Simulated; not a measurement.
Trial structures of SnMo: starts and ends

Theory: DFT PBE, scalar-relativistic, plane waves, PAW. All cells share a 420 eV cutoff and Γ-centred k meshes spaced at most about 0.3 Å⁻¹ (about 0.25 or finer for metals, 2π included). Collinear spin in cells that started with moments and kept them past the coarse steps, no spin elsewhere.

Each guess was relaxed in cell and atoms at zero pressure, within the symmetry of its start. All energies are static (0 K, no zero-point motion). Coordination counts all near atoms (those within 1.25 times the shortest distance at each site; a plus sign parts nearer from farther groups).

```
guess    made from  start group  V start (Å³/atom)                   end group  V end (Å³/atom)  coordination at the end  gap on mesh (eV)  largest moment (μB)  E over the lowest end (meV/atom)
    1    GeSe type        Fm-3m               21.5                           ?                ?                        ?                 ?                    ?                                 ?
    2    TlBr type        Pm-3m               21.8    Pm-3m (caesium chloride)             18.4           Sn 8+6, Mo 8+6                 0                  0.3                                 0
    3    TeIr type     P6_3/mmc               18.6  P6_3/mmc (nickel arsenide)             22.0               Sn 6, Mo 8                 0                  0.7                               215
    4    CdSe type       P6_3mc               24.7                    P6_3/mmc             25.8               Sn 5, Mo 5                 0                    -                               678
    5  random cell       P6/mmm               25.6                      P6/mmm             21.1               Sn 8, Mo 8                 0                  0.0                               635
```

Guess 1 as it starts:

```
CELL_PARAMETERS angstrom
0.00000 2.77902 2.77902
2.77902 0.00000 2.77902
2.77902 2.77902 0.00000
ATOMIC_POSITIONS crystal
Sn 0.50000 0.50000 0.50000
Mo 0.00000 0.00000 0.00000
```

Problem. Fill in the missing row: what does this guess relax into, and where does it rank?

Solution. It ends in the rock salt type, space group Fm-3m (No. 225), with a = 5.566 Å, 21.6 Å³/atom and no gap, with moments up to 1.5 μB. It lies 0.46 eV/atom over the lowest end, above guess 3 and below guess 5. Counting all near atoms, this end has Sn 6, Mo 6 and the lowest (guess 2) has Sn 8+6, Mo 8+6.

```yaml
crystal:
  lattice:
    - [0.00000, 2.78307, 2.78307]
    - [2.78307, 0.00000, 2.78307]
    - [2.78307, 2.78307, 0.00000]
  atoms:
    - { symbol: Sn, position: [0.50000, 0.50000, 0.50000] }
    - { symbol: Mo, position: [0.00000, 0.00000, 0.00000] }
```

Formation energies are uncorrected and refer to the elements' standard structures at the same level. The references include grey tin.

Problem. Is the lowest end bound against the elements?

Solution. No: its formation energy is +0.42 eV/atom. It can't be a ground state, since the elements alone are lower.

Another magnetic order may lie lower. Cells relaxed within their symmetry can be saddle points. A lower structure may well exist outside this small set. Some candidate types were left out of the draw beforehand, so a known form may be missing.

Timing: 5 of the runs behind this (PBE cell relaxation; inputs of 2 to 4 atoms) took 68 s to 4 min of wall time each (median 1.7 min), on one thread of Arm Neoverse V1. Launch command: `dft run input.yaml --threads 1 --pin off --max-ram 2560MiB --backend cpu --events-out ev --progress --plain --runs-dir out`. The hosts were shared with other jobs. The program was a development build.
